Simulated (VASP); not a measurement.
# TiNi (Pm-3m) in VASP: single point with PBE

Aim: the single point of TiNi with PBE.

Program: VASP 6.6.1. These are calculated values, not measurements. Logs are shortened: lines on timing, memory, paths and dates and some standing lists are left out, and cuts for length are marked.

## Step 1: Starting point

The structure is cubic, space group Pm-3m (No. 221). The conventional cell has a = 2.945 Å, b = 2.945 Å, c = 2.945 Å, α = 90.00°, β = 90.00°, γ = 90.00°. Ni (site symmetry m-3m) has 8 Ti at 2.55 Å as nearest neighbours. Ti (site symmetry m-3m) has 8 Ni at 2.55 Å as nearest neighbours.

The cell was built by a generator and needn't be a form met in nature.

## Step 2: Single point, PBE

Input file INCAR:

```
PREC     = Accurate       # precision mode
ENCUT    = 520            # plane-wave cutoff, eV
EDIFF    = 1E-6           # SCF threshold, eV
ISMEAR   = -1             # smearing method
SIGMA    = 0.1            # smearing width, eV
LREAL    = F              # projectors in reciprocal space
LASPH    = T              # aspherical terms in the spheres
NELM     = 60             # most SCF steps
ALGO     = Normal         # electronic algorithm
ISIF     = 2              # what is computed and relaxed
LWAVE    = F              # write WAVECAR
LCHARG   = F              # write CHGCAR
GGA      = PE             # functional
NBANDS   = 18             # bands
```

Input file KPOINTS:

```
Automatic mesh
0
Gamma
  11 11 11
```

Input file POSCAR:

```
TiNi
1.0
    2.9449600000      0.0000000000      0.0000000000
    0.0000000000      2.9449600000      0.0000000000
    0.0000000000      0.0000000000      2.9449600000
Ni Ti
1 1
Direct
    0.0000000000      0.0000000000      0.0000000000
    0.5000000000      0.5000000000      0.5000000000
```

Potentials or basis: VASP PAW PBE potentials, release 64 (Ni, Ti_sv).

Command:

```console
$ cat potpaw_PBE.64/Ni/POTCAR potpaw_PBE.64/Ti_sv/POTCAR > POTCAR
$ mpirun -np 1 vasp_std > vasp.out
```

OUTCAR:

```text
PREC = Accurate
   ENCUT = 520
   EDIFF = 1E-6
   ISMEAR = -1
   LREAL = F
   LASPH = T
   NELM = 60
   ISIF = 2
   GGA = PE

 ion  position               nearest neighbor table
   1  0.000  0.000  0.000-   2 2.55   2 2.55   2 2.55   2 2.55   2 2.55   2 2.55   2 2.55   2 2.55

   2  0.500  0.500  0.500-   1 2.55   1 2.55   1 2.55   1 2.55   1 2.55   1 2.55   1 2.55   1 2.55

  LATTYP: Found a simple cubic cell.
 ALAT       =     2.9449600000

  Lattice vectors:

 A1 = (   2.9449600000,   0.0000000000,   0.0000000000)
 A2 = (   0.0000000000,   2.9449600000,   0.0000000000)
 A3 = (   0.0000000000,   0.0000000000,   2.9449600000)

Analysis of symmetry for initial positions (statically):
=====================================================================
 Subroutine PRICEL returns:
 Original cell was already a primitive cell.

 Routine SETGRP: Setting up the symmetry group for a
 simple cubic supercell.

 Subroutine GETGRP returns: Found 48 space group operations
 (whereof 48 operations were pure point group operations)
 out of a pool of 48 trial point group operations.

The static configuration has the point symmetry O_h .

Analysis of symmetry for dynamics (positions and initial velocities):
=====================================================================
 Subroutine PRICEL returns:
 Original cell was already a primitive cell.

 Routine SETGRP: Setting up the symmetry group for a
 simple cubic supercell.

 Subroutine GETGRP returns: Found 48 space group operations
 (whereof 48 operations were pure point group operations)
 out of a pool of 48 trial point group operations.

The dynamic configuration has the point symmetry O_h .

 Subroutine INISYM returns: Found 48 space group operations
 (whereof 48 operations are pure point group operations),
 and found     1 'primitive' translations

----------------------------------------------------------------------------------------

                                     Primitive cell

  volume of cell :      25.5410

  direct lattice vectors                    reciprocal lattice vectors
     2.944960000  0.000000000  0.000000000     0.339563186  0.000000000  0.000000000
     0.000000000  2.944960000  0.000000000     0.000000000  0.339563186  0.000000000
     0.000000000  0.000000000  2.944960000     0.000000000  0.000000000  0.339563186

  length of vectors
     2.944960000  2.944960000  2.944960000     0.339563186  0.339563186  0.339563186

  position of ions in fractional coordinates (direct lattice)
     0.000000000  0.000000000  0.000000000
     0.500000000  0.500000000  0.500000000

  ion indices of the primitive-cell ions
   primitive index   ion index
                 1           1
                 2           2

----------------------------------------------------------------------------------------

 KPOINTS: Automatic mesh

Automatic generation of k-mesh.
 Grid dimensions read from file:
 generate k-points for:   11   11   11

 Generating k-lattice:

  Cartesian coordinates                     Fractional coordinates (reciprocal lattice)
     0.030869381  0.000000000  0.000000000     0.090909091  0.000000000  0.000000000
     0.000000000  0.030869381  0.000000000     0.000000000  0.090909091  0.000000000
     0.000000000  0.000000000  0.030869381     0.000000000  0.000000000  0.090909091

  Length of vectors
     0.030869381  0.030869381  0.030869381

  Shift w.r.t. Gamma in fractional coordinates (k-lattice)
     0.000000000  0.000000000  0.000000000

 Subroutine IBZKPT returns following result:
 ===========================================

 Found     56 irreducible k-points:

 Following reciprocal coordinates:
            Coordinates               Weight
  0.000000  0.000000  0.000000      1.000000
  0.090909  0.000000  0.000000      6.000000
  0.181818  0.000000  0.000000      6.000000
  0.272727  0.000000  0.000000      6.000000
  0.363636  0.000000  0.000000      6.000000
  0.454545  0.000000  0.000000      6.000000
[... 16 lines left out ...]
  0.181818  0.090909  0.090909     24.000000
  0.272727  0.090909  0.090909     24.000000
 [... further k-points ...]
   k-points           NKPTS =     56   k-points in BZ     NKDIM =     56   number of bands    NBANDS=     18
   number of dos      NEDOS =    301   number of ions     NIONS =      2
   total plane-waves  NPLWV =  13824
   dimension x,y,z NGX =    24 NGY =   24 NGZ =   24
   dimension x,y,z NGXF=    48 NGYF=   48 NGZF=   48
   ions per type =               1   1
   NGX,Y,Z   is equivalent  to a cutoff of  13.55, 13.55, 13.55 a.u.
   NGXF,Y,Z  is equivalent  to a cutoff of  27.10, 27.10, 27.10 a.u.
 SYSTEM =  unknown system
   PREC   = accura    normal or accurate (medium, high low for compatibility)
   ISTART =      0    job   : 0-new  1-cont  2-samecut
   ICHARG =      2    charge: 1-file 2-atom 10-const
   ISPIN  =      1    spin polarized calculation?
   LNONCOLLINEAR =      F non collinear calculations
   LSORBIT =      F    spin-orbit coupling
   LASPH  =      T    aspherical Exc in radial PAW
   ENCUT  =  520.0 eV  38.22 Ry    6.18 a.u.   5.48  5.48  5.48*2*pi/ulx,y,z
   NELM   =     60;   NELMIN=  2; NELMDL= -5     # of ELM steps
   EDIFF  = 0.1E-05   stopping-criterion for ELM
   LREAL  =      F    real-space projection
   EDIFFG = 0.1E-04   stopping-criterion for IOM
   NSW    =      0    number of steps for IOM
   IBRION =     -1    ionic relax: 0-MD 1-quasi-New 2-CG
   NFREE  =      0    steps in history (QN), initial steepest desc. (CG)
   ISIF   =      2    stress and relaxation
   ISYM   =      2    0-nonsym 1-usesym 2-fastsym
   POTIM  = 0.5000    time-step for ionic-motion
   TEBEG  =    0.0;   TEEND  =   0.0 temperature during run
   PSTRESS=    0.0 pullay stress
   NELECT =      22.0000    total number of electrons
   NUPDOWN=      -1.0000    fix difference up-down
   EMIN   =  10.00;   EMAX   =-10.00  energy-range for DOS
   EFERMI =   0.00;   METHOD = LEGACY
   ISMEAR =    -1;   SIGMA  =   0.10  broadening in eV -4-tet -1-fermi 0-gaus
   EFERMI_NEDOS =   21; number of points for ismear=-14 and -15
   IALGO  =     38    algorithm
   IMIX   =      4    mixing-type and parameters
     AMIX     =   0.40;   BMIX     =  1.00
     AMIX_MAG =   1.60;   BMIX_MAG =  1.00
  volume/ion in A,a.u.               =      12.77        86.18
  Fermi-wavevector in a.u.,A,eV,Ry     =   1.557649  2.943530 33.011422  2.426271
  Thomas-Fermi vector in A             =   2.661269
   LORBIT       =      0    0 simple, 1 ext, 2 COOP (PROOUT), +10 PAW based schemes
   GGA     = PE    functional components
   LHFCALC =     F    Hartree Fock is set to
   AEXX    =    0.0000 exact exchange contribution
   IVDW    =     0    specifies the selected vdW correction
   LEPSILON=     F    determine dielectric tensor
   LRPA    =     F    only Hartree local field effects (RPA)
 non-spin polarized calculation
  energy-cutoff  :      520.00
  volume of cell :       25.54
 maximum number of plane-waves:       715
 NGX is ok and might be reduce to    24
   NGX = 11   NGY = 11   NGZ = 11

 number of electron      21.9999990 magnetization

 Free energy of the ion-electron system (eV)
  ---------------------------------------------------
  ext. energy  EPLUGINS =         0.00000000
  ---------------------------------------------------
  free energy    TOTEN  =       -14.00149096 eV

  energy without entropy =      -13.90911970  energy(sigma->0) =      -13.95530533

 E-fermi :  10.1959     XC(G=0): -12.7368

 val. band max:       10.1769013773   @ k =   0.3636   0.3636   0.0000
 cond. band min:      10.2055424578   @ k =   0.3636   0.0000   0.0000
 fundamental gap:      0.0286410805
 Fermi energy:        10.1959284188

 k-point     1 :       0.0000    0.0000    0.0000
  band No.  band energies     occupation
      1     -46.8824      2.00000
      2     -22.9651      2.00000
      3     -22.9651      2.00000
      4     -22.9651      2.00000
      5       2.1825      2.00000
      6       6.0682      2.00000
[... 10 lines left out ...]
     17      19.2097      0.00000
     18      19.2097      0.00000

 k-point     2 :       0.0909    0.0000    0.0000
  band No.  band energies     occupation
      1     -46.8795      2.00000
      2     -22.9932      2.00000
      3     -22.9631      2.00000
      4     -22.9631      2.00000
      5       2.3512      2.00000
      6       6.1369      2.00000
[... 10 lines left out ...]
     17      19.6028      0.00000
     18      19.6028      0.00000

 k-point     3 :       0.1818    0.0000    0.0000
  band No.  band energies     occupation
      1     -46.8714      2.00000
      2     -23.0680      2.00000
      3     -22.9574      2.00000
      4     -22.9574      2.00000
      5       2.8424      2.00000
      6       6.3285      2.00000
[... 10 lines left out ...]
     17      20.6308      0.00000
     18      20.6308      0.00000

 k-point     4 :       0.2727    0.0000    0.0000
  band No.  band energies     occupation
      1     -46.8609      2.00000
      2     -23.1648      2.00000
      3     -22.9501      2.00000
      4     -22.9501      2.00000
      5       3.6107      2.00000
      6       6.5428      2.00000
[... 375 lines left out ...]
      4     -22.9866      2.00000
      5       2.6798      2.00000
      6       6.2755      2.00000
[... 10 lines left out ...]
     17      18.9576      0.00000
     18      19.4301      0.00000

 k-point    23 :       0.1818    0.0909    0.0909
  band No.  band energies     occupation
      1     -46.8656      2.00000
      2     -23.0628      2.00000
      3     -22.9838      2.00000
      4     -22.9808      2.00000
      5       3.1526      2.00000
      6       6.4504      2.00000
[... 10 lines left out ...]
     17      19.8855      0.00000
     18      20.1245      0.00000

 k-point    24 :       0.2727    0.0909    0.0909
  band No.  band energies     occupation
      1     -46.8552      2.00000
      2     -23.1582      2.00000
      3     -22.9753      2.00000
      4     -22.9731      2.00000
      5       3.8859      2.00000
      6       6.6776      2.00000
[... 10 lines left out ...]
     17      21.0730      0.00000
     18      21.2207      0.00000

 [... further k-points ...]
[... 5 lines left out ...]
  --------------------------------------------------------------------------------------
  -------------------------------------------------------------------------------------
  Total        1.9338910      1.9338910      1.9338910      0.0000000      0.0000000      0.0000000
  in kB      121.3121694    121.3121694    121.3121694      0.0000000      0.0000000      0.0000000
  external PRESSURE =     121.3121694 kB  Pullay stress =       0.0000000 kB

 VOLUME and BASIS-vectors are now :
 -----------------------------------------------------------------------------
  energy-cutoff  :      520.00
  volume of cell :       25.54
      direct lattice vectors                 reciprocal lattice vectors
     2.944960000  0.000000000  0.000000000     0.339563186  0.000000000  0.000000000
     0.000000000  2.944960000  0.000000000     0.000000000  0.339563186  0.000000000
     0.000000000  0.000000000  2.944960000     0.000000000  0.000000000  0.339563186

 POSITION                                       TOTAL-FORCE (eV/Angst)
 -----------------------------------------------------------------------------------
      0.00000      0.00000      0.00000         0.000000      0.000000      0.000000
      1.47248      1.47248      1.47248         0.000000      0.000000      0.000000
 -----------------------------------------------------------------------------------
    total drift:                                0.000000      0.000000     -0.000000

  FREE ENERGIE OF THE ION-ELECTRON SYSTEM (eV)
  ---------------------------------------------------
  free  energy   TOTEN  =       -14.0014909577 eV

  energy  without entropy=      -13.9091197009  energy(sigma->0) =      -13.95530533
```

Run time: 17 s. Hardware: 1 thread of AMD EPYC 9R45 (Zen 5), shared host; peak memory 0.12 GiB.

Results:

```
Free energy            : -14.0015 eV
Pressure               : 12.1 GPa
Band gap on the k mesh : none (metal or under the smearing width)
```

Spin polarisation is off, so any magnetic state and its effect on volume and gap are missing.
